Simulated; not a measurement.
**LaTe2 (UAs2 type): zero-pressure volume and bulk modulus with revPBE + D3(BJ)**

The task here is to estimate one member of a computed series from the others.

Program: an electronic-structure code. Level of theory: DFT revPBE + D3(BJ), scalar-relativistic, plane waves, PAW. These are calculated values, not measurements.

2 further runs of the same task are left out: 1 that didn't finish, 1 set aside as unsound or not needed. Runs told in other sessions of the task aren't counted.

## The structure to begin with

Symmetry: P4/nmm, No. 129, tetragonal system. The conventional cell has a = 4.552 Å, b = 4.552 Å, c = 9.193 Å, α = 90.00°, β = 90.00°, γ = 90.00°. La (site symmetry 4mm) is surrounded by 9 Te at 3.32 to 3.39 Å. Around Te (site symmetry 4mm) lie 5 La at 3.32 to 3.33 Å. Around Te (site symmetry -4m2) lie 4 Te at 3.22 Å and 4 La at 3.39 Å.

Coordinates:

```xyz
6
Lattice="4.5517 0.0000 0.0000 0.0000 4.5517 0.0000 0.0000 0.0000 9.1934" Properties=species:S:1:pos:R:3 pbc="T T T"
La    2.2758    0.0000    2.5159
La    0.0000    2.2758    6.6775
Te    2.2758    0.0000    5.8313
Te    0.0000    2.2758    3.3621
Te    0.0000    0.0000    0.0000
Te    2.2758    2.2758    0.0000
```

An earlier run on this cell at PBE gave 0.91 GPa at 31.745 Å³/atom (6×6×4 mesh), a metal on this mesh.

The first run:

input.yaml reads:

```yaml
crystal:
  lattice:
    - [4.5516874572, 0.0, 0.0]
    - [0.0, 4.5516874572, 0.0]
    - [0.0, 0.0, 9.193401822]
  atoms:
    - { symbol: La, position: [0.5, 0.0, 0.2736639999] }
    - { symbol: La, position: [0.0, 0.5, 0.7263360001] }
    - { symbol: Te, position: [0.5, 0.0, 0.6342912338] }
    - { symbol: Te, position: [0.0, 0.5, 0.3657087662] }
    - { symbol: Te, position: [0.0, 0.0, 0.0] }
    - { symbol: Te, position: [0.5, 0.5, 0.0] }
basis:
  ecutwfc: 420
  ecutrho_ratio: 4
kpoints:
  mp_grid: { grid: [6, 6, 4] }
hamiltonian:
  xc: revpbe
  dispersion: d3bj
scf:
  occupations: { method: gaussian, width: 0.05 }
output:
  forces: true
  stress: true
  eigenvalues: true
relax:
  f_tol: 0.02
  max_steps: 40
  cell: { stress_tol: 0.2, fix: [volume] }
```

The run is started by

```sh
> dft run input.yaml --threads 8 --pin off --max-ram 12288MiB --backend cpu --events-out ev --progress --plain --runs-dir out
```

Among the steps run: At the given cell; Stepping to 31.247 Å³/atom; Stepping to 30.363 Å³/atom; Volume × 0.98 of the new zero; Volume × 1.02 of the new zero; Volume × 0.96 of the new zero; Volume × 1.04 of the new zero.

One of the session's tables, all rows but one given; the rest of the session is left out.

It belongs to the step «Energy and pressure against volume». 

| volume (Å³/atom) | energy (meV/atom) | pressure (GPa) |
| --- | --- | --- |
| 29.148 | 10.01 | 2.68 |
| 29.756 | 2.51 | 1.30 |
| 30.363 | 0.00 | 0.03 |
| 30.970 | ? | ? |
| 31.577 | 8.12 | -2.10 |

Estimate the missing values for volume (Å³/atom) = 30.970.

Worked estimate for «energy (meV/atom)». A straight line through the neighbours (30.363, 0.00) and (31.577, 8.12) gives 0.00 + (8.12 − 0.00) × (30.970 − 30.363) / (31.577 − 30.363) = 4.06; a parabola fitted to 3 rows on both sides gives 1.87.

As computed: energy (meV/atom): 2.07; pressure (GPa): -1.11. In «energy (meV/atom)» the line misses by +1.99 and the parabola by -0.20.

Cost: 8 of the runs behind this (inputs of 6 atoms) needed 8 to 35 s of wall time each (median 14 s), on 8 threads of Arm Neoverse V1. Of these: PBE fixed-volume relaxation, 35 s. The hosts were shared, and the program was a development build.
